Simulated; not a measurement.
## Band structure of MgBr2

```xyz
3
Lattice="0.0000 3.4203 3.4203 3.4203 0.0000 3.4203 3.4203 3.4203 0.0000" Properties=species:S:1:pos:R:3 pbc="T T T"
Mg    0.0000    0.0000    0.0000
Br    1.7102    1.7102    1.7102
Br    5.1305    5.1305    5.1305
```

Atoms are numbered in the order listed.

The structure comes from a relaxation in the same program, started in the fluorite type, and has space group Fm-3m. Whether it is a known phase or the ground state wasn't checked.

The calculation used DFT, PBE, all-electron LAPW, scalar-relativistic.

Sampling and basis: a Γ-centred 9×9×9 k mesh, Fermi–Dirac smearing of 0.05 eV, basis error target 1 meV/atom, no spin polarisation.

Points in fractions of the reciprocal vectors of this cell: Γ (0, 0, 0), X (0.5, 0, 0.5), U (0.625, 0.25, 0.625), K (0.375, 0.375, 0.75), L (0.5, 0.5, 0.5), W (0.5, 0.25, 0.75). The path joins them by straight lines in the order Γ–X–U–K–Γ–L–W–X; legs that retrace an earlier one aren't tabulated. Energies are in eV from the top of the valence band.

Question: Is there a gap, and where are the band edges?

Answer: 1.72 eV, indirect from X (0.5, 0, 0.5) to Γ.

Question: List the levels between -8 and 6 eV at the symmetry points.

Answer: 
Γ: -2.89 (×3), -0.98 (×3), 1.72, 4.72 (×3)
X: -4.78, -3.68 (×2), -0.45 (×2), 0.00, 2.58, 5.37
U: -4.57, -3.56, -3.39, -1.15, -0.94, -0.14, 3.33
K: -4.57, -3.56, -3.39, -1.15, -0.94, -0.14, 3.33
L: -3.23, -2.53, -2.36 (×2), -2.16 (×2), 4.20
W: -4.54, -4.04, -2.34 (×2), -0.30, -0.18, 3.57, 5.86

Kohn–Sham gaps of semilocal functionals usually fall short of measured ones.

Run time: the run behind this (3 atoms in its input) needed 16 s of wall time on one thread (processor not recorded). The program was a development build.
